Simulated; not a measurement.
A set of 12 reactions (ligand exchange), with CCSD(T)/CBS values in kJ/mol:

```
                                                                                         reaction      ΔE
                   `[GeH3][B]1O[SiH2]1` + `[NH2][GeH2][F]` → `[F][GeH2][NH][GeH3]` + `B1O[SiH2]1`    -2.8
                                     `C[NH][SnH]([F])[Cl]` + NH₃ → `[NH2][SnH]([F])[Cl]` + CH₃NH₂     2.8
                                        `[CH3][Al]([Cl])[Br]` + NH₃ → `[NH2][Al]([Cl])[Br]` + CH₄   -91.1
                                                             `CB[SiH2]N` + HI → `CBI` + `N[SiH3]`  -106.4
                               `[InH2][C]1=NC1` + `C[NH][GeH3]` → `C[N]([GeH3])[InH2]` + `C1=NC1`   -26.3
                           `O[Si]([SiH3])([SiH3])Cl` + `OCCO` → `OCCO[SiH3]` + `O[SiH]([SiH3])Cl`   -89.8
                   `[NH2][Al]([SiH3])[SiH2]O` + `CC(=O)O` → `CC(=O)O[SiH3]` + `[NH2][AlH][SiH2]O`   -70.5
                    `[CH3][AlH][O][SiH](F)F` + `O[SiH2]O` → `[CH3][AlH][O][SiH2]O` + `O[SiH](F)F`     7.3
                                                `FC[SiH2][SiH2]F` + H–F → `FC[SiH2]F` + `F[SiH3]`  -137.0
                                  `[SiH3][S][SbH][SiH3]` + `CCO` → `CC[O][SbH][SiH3]` + `[SiH3]S`    62.0
                                                      `[NH2][Sn][OH]` + H–F → `[OH][Sn][F]` + NH₃   -66.8
`O[SiH]([SiH3])[AlH][Cl]` + `[OH][Ga]([OH])[SH]` → `[OH][Ga]([SH])[O][SiH3]` + `O[SiH2][AlH][Cl]`   -96.5
```

Gas-phase electronic energies from the program, PBE0-D4/def2-TZVP geometries. CCSD(T)/CBS is the MP2 limit (def2-TZVPP, def2-QZVPP) plus CCSD(T) − MP2 in def2-TZVPP, frozen cores. This one scheme is used for every species. DFT in def2-TZVPP. B3LYP here is the variant with VWN-RPA as its local correlation; programs differ in this. def2 core potentials past Kr. For Br, Ga, Ge, I, In, Sb, Sn outer-core shells are correlated without core-valence functions, which leaves a few kJ/mol of doubt a bond. Scalar relativity is left out up to krypton. Each species was taken in one conformer, which may not be the lowest.

Q: Give the mean, mean absolute and largest difference (level minus CCSD(T)/CBS, kJ/mol) for: r2SCAN-D4, B3LYP-D4, ωB97X-V, ωB97M-V, B2PLYP, r2SCAN, PBE0, B3LYP, MP2/def2-TZVPP, SCS-MP2/def2-TZVPP, CCSD/def2-TZVPP, CCSD(T)/def2-TZVPP, HF/def2-QZVPP, MP2/CBS(def2). (Estimate.)

A: The calculation gave: 
| level | mean | mean absolute | largest |
| --- | --- | --- | --- |
| r2SCAN-D4 | 2.3 | 5.1 | -9.1 |
| B3LYP-D4 | 0.5 | 3.4 | 9.4 |
| ωB97X-V | 0.1 | 4.1 | 12.1 |
| ωB97M-V | -0.8 | 3.8 | 12.1 |
| B2PLYP | -3.3 | 4.7 | -11.3 |
| r2SCAN | 2.0 | 5.2 | 10.1 |
| PBE0 | 8.3 | 10.2 | 20.7 |
| B3LYP | -1.2 | 6.2 | 15.7 |
| MP2/def2-TZVPP | -3.4 | 5.5 | -11.0 |
| SCS-MP2/def2-TZVPP | -6.1 | 7.3 | -14.7 |
| CCSD/def2-TZVPP | -1.3 | 4.0 | 8.8 |
| CCSD(T)/def2-TZVPP | -0.1 | 2.2 | 5.0 |
| HF/def2-QZVPP | -12.8 | 17.1 | -37.1 |
| MP2/CBS(def2) | -3.3 | 5.3 | -13.2 |

The largest T1 diagnostic in the set is 0.018, for `[OH][Sn][F]` (customary mark 0.02).

CCSD(T)/CBS is a level of theory with its own doubt, and the functionals carry their triple-zeta basis error, so these figures describe this set and don't rank the functionals.

Wall times of runs on species here (2 to 14 atoms): PBE0-D4/def2-TZVPP single point (45 runs), 0.15 to 20 s each on 2 to 4 threads, plus one NVIDIA H100 GPU for 2 of the runs; B3LYP-D4/def2-TZVPP single point (45 runs), 0.25 to 20 s each on 2 to 4 threads, plus one NVIDIA H100 GPU for 2 of the runs; wB97X-V/def2-TZVPP single point (45 runs), 0.4 to 30 s each on 2 to 4 threads, plus one NVIDIA H100 GPU for 2 of the runs; CCSD(T)/def2-QZVPP single point (10 runs), 0.75 to 86 s each on 2 to 4 threads, plus one NVIDIA H100 GPU for 3 of the runs; PBE0-D4/def2-TZVP relaxation (45 runs), 0.76 s to 2.9 min each on 2 to 4 threads, plus one NVIDIA H100 GPU for 4 of the runs; PBE0-D4/def2-TZVP vibrational analysis (39 runs), 1.2 s to 5.6 min each on 2 to 4 threads, plus one NVIDIA H100 GPU for 3 of the runs. They ran on various AMD EPYC, Arm Neoverse and Intel Xeon processors (where recorded). Some hosts and some GPUs were shared, and the program was a development build.
